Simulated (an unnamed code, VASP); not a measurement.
## CrO2 in VASP and in the unnamed code

```
Cr O
1.0
     2.59922    0.00000    0.00000
    -1.29961    2.25099    0.00000
     0.00000    0.00000   28.81477
Cr O
1 2
Direct
  0.33333 0.66667 0.31234
  0.66667 0.33333 0.35208
  0.66667 0.33333 0.27260
```

Alike in both runs: task single point; functional PBE; k mesh 12 × 12 × 1; no spin polarisation.

|  | VASP | unnamed code |
| --- | --- | --- |
| version | VASP 6.6.1 | unnamed code |
| potentials or method | VASP PAW PBE potentials, release 64 (Cr_pv, O) | plane waves, PAW |
| plane-wave cutoff (eV) | 520 | 420 |
| occupations | gaussian, width 0.01 eV | fixed |
| valence electrons in the cell | 24 | 26 |

```tsv
	VASP	unnamed code	unnamed code less VASP
gap on the k mesh at the Fermi level (eV)	0.40	0.41	+0.015
rms of the force components (eV/Å)	0.303	0.241	-0.0620
```

Atom by atom the forces differ by 0.062 eV/Å (rms over components). The two sets of potentials don't hold the same shells in valence.

Spin polarisation is off, so any magnetic state and its effect on volume and gap are missing.

How long it took:

|  | VASP | unnamed code |
| --- | --- | --- |
| wall time | not given | 7.9 s |
| run on | 1 core | 2 threads |
| processor | Intel Xeon Platinum 8375C (Ice Lake) | Arm Neoverse N1 |
| launch command | `mpirun -np 1 vasp_std > vasp.out` | `dft run input.yaml --threads 2 --pin off --max-ram 2764MiB --backend cpu --events-out ev --progress --plain --runs-dir out` |

Each time is that of a single run on a host shared with other jobs, which can slow it. A run may also have computed things that aren't shown. The unnamed code was a development build.
